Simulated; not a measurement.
Computed with DFT PBE, scalar-relativistic, plane waves, PAW. All cells share a 420 eV cutoff and Γ-centred k meshes spaced about 0.3 Å⁻¹ or finer (0.25 for metals, 2π included). No spin polarisation.

All energies are static (0 K, no zero-point motion).

Two relaxed structures of Sc2Al3As3:

A.

```yaml
crystal:
  lattice:
    - [3.69746, 0.00000, 0.00000]
    - [0.00000, 3.88030, 0.00000]
    - [0.00000, 0.00000, 10.37381]
  atoms:
    - { symbol: Sc, position: [0.00000, 0.00000, 0.28163] }
    - { symbol: Sc, position: [0.00000, 0.00000, 0.71837] }
    - { symbol: Al, position: [0.50000, 0.00000, 0.00000] }
    - { symbol: Al, position: [0.00000, 0.50000, 0.50000] }
    - { symbol: Al, position: [0.00000, 0.50000, 0.00000] }
    - { symbol: As, position: [0.50000, 0.50000, 0.20048] }
    - { symbol: As, position: [0.50000, 0.50000, 0.79952] }
    - { symbol: As, position: [0.50000, 0.00000, 0.50000] }
```

B.

```yaml
crystal:
  lattice:
    - [3.51448, 2.02909, 3.54601]
    - [-3.51448, 2.02909, 3.54601]
    - [0.00000, -4.05817, 3.54601]
  atoms:
    - { symbol: Sc, position: [0.82702, 0.82702, 0.82702] }
    - { symbol: Sc, position: [0.17298, 0.17298, 0.17298] }
    - { symbol: Al, position: [0.28426, 0.71574, 0.50000] }
    - { symbol: Al, position: [0.71574, 0.50000, 0.28426] }
    - { symbol: Al, position: [0.50000, 0.28426, 0.71574] }
    - { symbol: As, position: [0.31934, 0.68066, 0.00000] }
    - { symbol: As, position: [0.68066, 0.00000, 0.31934] }
    - { symbol: As, position: [0.00000, 0.31934, 0.68066] }
```

Question: Which is lower in energy, and by how much?

Answer: B is lower, by 12 meV/atom. A has space group Pmmm (No. 47), 18.6 Å³/atom and no gap on its mesh; B has space group R32 (No. 155), 19.0 Å³/atom and no gap. Counting As atoms around Al and Sc (those within 1.25 times the shortest such distance or 1.15 times the sum of covalent radii, 1.27 where that leaves under three; the shortest distance is added where it exceeds 1.18 times the sum of covalent radii; a slash parts the counts of unlike sites), A has Sc 6, Al 4/4 from 2.8 Å and B has Sc 6, Al 4. In A, Sc is surrounded by 6 As at 2.81–2.92 Å and 2 Al at 2.98 Å; around Al on its first site lie 4 Al at 2.68 Å and 4 As at 2.84 Å; As on a site of symmetry mm2 is surrounded by 4 Al at 2.78–2.84 Å and 4 Sc at 2.81 Å; 3 more sites not described. In B, Sc has 3 Al at 2.85 Å and 6 As at 2.90–2.94 Å; Al is surrounded by 2 Al at 2.63 Å, 4 As at 2.71–2.79 Å and 2 Sc at 2.85 Å; around As lie 4 Al at 2.71–2.79 Å and 4 Sc at 2.90–2.94 Å. Both come from trial cells of a structure search, whose lowest cell (P-3m1, 20.2 Å³/atom) lies 130 meV/atom below the lower of the two.

The k mesh leaves some 4 meV/atom of noise in the energy of each metallic cell. Trial moments fell under 0.15 μB along the way in Pmmm and R32; another start might hold them. Cells relaxed within their symmetry can be saddle points. Some candidate types were left out of the draw beforehand, so a known form may be missing.

Wall times with 8 atoms in the input, where recorded: PBE single point (2 runs), 20 to 46 s each; PBE cell relaxation (3 runs), 2.4 to 4.4 min each. They ran on one thread of Arm Neoverse V1. Launch command: `dft run input.yaml --threads 1 --pin off --max-ram 2560MiB --backend cpu --events-out ev --progress --plain --runs-dir out`. The times give a sense of scale, and aren't a controlled comparison. The hosts were shared, so the times are rough. The program was a development build.
